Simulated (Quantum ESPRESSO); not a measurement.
## SiO in Quantum ESPRESSO: convergence with density cutoff

The system is SiO.

```
CELL_PARAMETERS angstrom
2.80697 0.00000 0.00000
0.00000 2.80697 0.00000
0.00000 0.00000 2.80697
ATOMIC_POSITIONS crystal
Si 0.00146 0.00149 0.00608
O 0.50090 0.50375 0.50135
```

The cell was built by a generator and needn't be a form met in nature.

The cell isn't the ideal one: atoms moved at random, drawn with an rms of 0.02 Å.

| Property | Result |
| --- | --- |
| Program | Quantum ESPRESSO 7.5 |
| Task | single point |
| Functional | PBE |
| Potentials or basis | GBRV 1.5 PBE |
| Cutoff | 612 eV |
| Density cutoff | 2449 eV |
| k mesh | 9 × 9 × 9 |
| Occupations | methfessel-paxton, width 0.1 eV |
| Spin | no spin polarisation |

These are the settings of the first run; the series varies density cutoff, with any setting tied to it.

Hardware: 1 thread of Arm Neoverse V2, with other jobs on the host.

| density cutoff | energy less the tightest run, at zero smearing (meV/atom) | SCF cycles | CPU time (s) | peak memory (GiB) |
| --- | --- | --- | --- | --- |
| 180 Ry | 0.02 | 9 | 28 | 0.09 |
| 225 Ry | 0.04 | 9 | 28 | 0.09 |
| 270 Ry | -0.01 | 9 | 28 | 0.1 |
| 315 Ry | -0.03 | 9 | 29 | 0.13 |
| 360 Ry | -0.02 | 9 | 29 | 0.15 |
| 450 Ry | -0.02 | 9 | 30 | 0.15 |
| 540 Ry | 0.00 | 9 | 31 | 0.18 |
| 720 Ry | 0.00 | 9 | 33 | 0.24 |

Against the tightest run, the energy stays within 1 meV/atom from 180 Ry on. The tightest run that finished is the yardstick and may itself not be fully converged.
